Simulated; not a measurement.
Method: DFT PBE, scalar-relativistic, plane waves, PAW. Cutoff 420 eV, Γ-centred meshes of about 0.25 Å⁻¹ or finer for metals and 0.3 Å⁻¹ for insulators (2π included), Gaussian smearing. No spin polarisation.

Structures of Si2WC3, relaxed with PBE:

#1.

```
Si W C
1.0
     3.01389    0.00000    0.00000
    -1.50694    2.61010    0.00000
     0.00000    0.00000    8.08897
Si W C
2 1 3
Direct
  0.00000 0.00000 0.89798
  0.33333 0.66667 0.58313
  0.00000 0.00000 0.20305
  0.33333 0.66667 0.00311
  0.00000 0.00000 0.67062
  0.33333 0.66667 0.35710
```

#2.

```
Si W C
1.0
     4.91501   -2.83048    0.00000
     4.91501    2.83048    0.00000
     0.00000    0.00000    4.82565
Si W C
4 2 6
Direct
  0.17464 0.48551 0.01350
  0.82536 0.51449 0.51350
  0.51449 0.82536 0.01350
  0.48551 0.17464 0.51350
  0.15214 0.84786 0.44381
  0.84786 0.15214 0.94381
  0.15747 0.48137 0.39830
  0.51863 0.84253 0.39830
  0.78687 0.21313 0.40158
  0.48137 0.15747 0.89830
  0.84253 0.51863 0.89830
  0.21313 0.78687 0.90158
```

#3.

```
Si W C
1.0
    -1.52699    4.81582    2.32094
     1.52699   -4.81582    2.32094
     1.52699    4.81582   -2.32094
Si W C
2 1 3
Direct
  0.33687 0.00387 0.33300
  0.67086 0.00387 0.66700
  0.97314 0.97314 0.00000
  0.92116 0.74062 0.18054
  0.56008 0.74062 0.81946
  0.28788 0.78788 0.50000
```

With PBE the energies per atom relative to #1 are: #2 +167 meV, #3 +179 meV.

Task: Does r2SCAN, as single points on these cells at 500 eV, keep the order?

Result: The order stays #1 < #2 < #3.

```csv
cell,group,"coarse PBE screen (meV/atom, to 10)","PBE, fine mesh (meV/atom)",r2SCAN at the PBE cell (meV/atom),r2SCAN pressure (GPa),gap PBE (eV),gap r2SCAN (eV)
#1,P3m1,0,0,0,-3.4,0.76,0.93
#2,Cmc2_1,170,167,175,-3.3,0.00,0.00
#3,Imm2,170,179,186,-3.2,0.00,0.00
```

Energies count from #1, gaps are read on the mesh, and pressure is positive in compression.

Even the lowest cell shown lies +0.14 eV/atom against the elements' standard structures at this level. For metals, differences of a few meV/atom aren't resolved. Spin–orbit coupling, which can matter for W, is left out. Kohn–Sham gaps at this level usually fall short of measured ones. With atoms moved at random, #1 came back. #2 and #3 had no clear such test and can be saddle points.

Wall time of the runs, where recorded: r2SCAN single point (3 runs, 6 to 12 atoms), 11 to 43 s each on one thread; PBE cell relaxation (3 runs, 6 to 12 atoms), 22 s to 2.4 min each on one thread; PBE phonon run, 4.8 min on 3 threads. They ran on Intel Xeon 6975P-C (Granite Rapids). Launch command of the longest: `dft run input.yaml --threads 3 --pin off --max-ram 7680MiB --backend cpu --events-out ev --progress --plain --runs-dir out`. The times give a sense of scale, and aren't a controlled comparison. The hosts were shared, so the times are rough. The program was a development build.
